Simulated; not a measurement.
Ribbons are cut from the relaxed SiO2 monolayer (P-3m1, bond 1.80 Å, gap on the mesh 6.84 eV); N counts dimer lines (armchair) or zigzag chains, and the edge energy is per length, the mean of both edges over the sheet.

All numbers below come from DFT PBEsol, scalar-relativistic, plane waves, PAW.

Cutoff 420 eV, Gaussian smearing of 0.05 eV, energies at zero smearing, symmetry of each start kept, collinear spin where a moment is listed.

Task: Order these by edge energy, lowest first.
A. armchair, N = 5
B. zigzag, N = 5, edge spins started opposed

Result: B (0.330 eV/Å), A (0.535 eV/Å).

| start | atoms | k mesh | edge energy (eV/Å) | period (Å) | gap on the mesh (eV) | highest filled level or Fermi level under vacuum (eV) | size of the moment (μB per cell) |
| --- | --- | --- | --- | --- | --- | --- | --- |
| zigzag, N = 5, edge spins started opposed | 15 | 1×1×20 | 0.330 | 2.628 | 5.32 | 8.37 | 0.00 |
| armchair, N = 5 | 15 | 1×1×7 | 0.535 | 4.605 | 4.33 | - | - |

An odd mesh misses points on the zone edge, so a gap read on it can be too wide.

Edges run without spin may have a lower magnetic state.

Timing: 3 timed runs behind this (PBEsol cell relaxation; inputs of 3 to 15 atoms) took 1.3 s to 3.1 min of wall time each, on 4 threads of AMD EPYC 9R45 (Zen 5) or Intel Xeon 6975P-C (Granite Rapids). The hosts were shared, so the times are rough. The program was a development build.
